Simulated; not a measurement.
**Is this TiSi8Mo3 structure stable?**

The structure comes from a generated guess, relaxed at this level; another structure or a mixture of phases may lie lower.

Method: DFT PBE, scalar-relativistic, plane waves, PAW. Cutoff 420 eV, Γ-centred 10×10×4 mesh (12-atom cell), Gaussian smearing of 0.10 eV, no spin polarisation.

```cif
data_structure
_symmetry_space_group_name_H-M 'P 1'
_symmetry_Int_Tables_number 1
_cell_length_a 4.5748
_cell_length_b 4.5748
_cell_length_c 9.1001
_cell_angle_alpha 90.000
_cell_angle_beta 90.000
_cell_angle_gamma 120.118
_cell_volume 164.74
loop_
_atom_site_label
_atom_site_type_symbol
_atom_site_fract_x
_atom_site_fract_y
_atom_site_fract_z
_atom_site_occupancy
Ti1 Ti 0.00000 0.00000 0.00000 1
Si1 Si 0.66766 0.33234 0.00000 1
Si2 Si 0.16526 0.83474 0.75037 1
Si3 Si 0.66616 0.33384 0.50000 1
Si4 Si 0.16526 0.83474 0.24963 1
Si5 Si 0.33234 0.66766 0.00000 1
Si6 Si 0.83474 0.16526 0.75037 1
Si7 Si 0.33384 0.66616 0.50000 1
Si8 Si 0.83474 0.16526 0.24963 1
Mo1 Mo 0.50000 0.50000 0.74941 1
Mo2 Mo 0.00000 0.00000 0.50000 1
Mo3 Mo 0.50000 0.50000 0.25059 1
```

Energies over the elements count from the elements' standard structures at the same level, with no fitted energy shifts.

**Question.** These tests were run: energy against the elements; phonons on a 2×2×1 q mesh. What do they show?

**Answer.**

```csv
test,result
energy against the elements,−0.47 eV/atom
phonons on a 2×2×1 q mesh,no imaginary mode on the mesh
```

It fails none of these tests. Other phases of the system weren't compared here, so this isn't yet thermodynamic stability.

The run for the phonons used a 10×10×4 k mesh and Fermi–Dirac smearing of 0.15 eV.

Wall times, where recorded: PBE single point (2 runs, 12 atoms), 2.8 to 9.4 s each; PBE cell relaxation (12 atoms), 36 s; PBE phonon run, 31 min. They ran on 4 threads of Intel Xeon Platinum 8259CL (Skylake/Cascade Lake). Launch command: `dft run input.yaml --threads 4 --pin off --max-ram 8192MiB --backend cpu --events-out ev --progress --plain --runs-dir out`. This isn't a like-for-like benchmark. The hosts were shared, and the program was a development build.
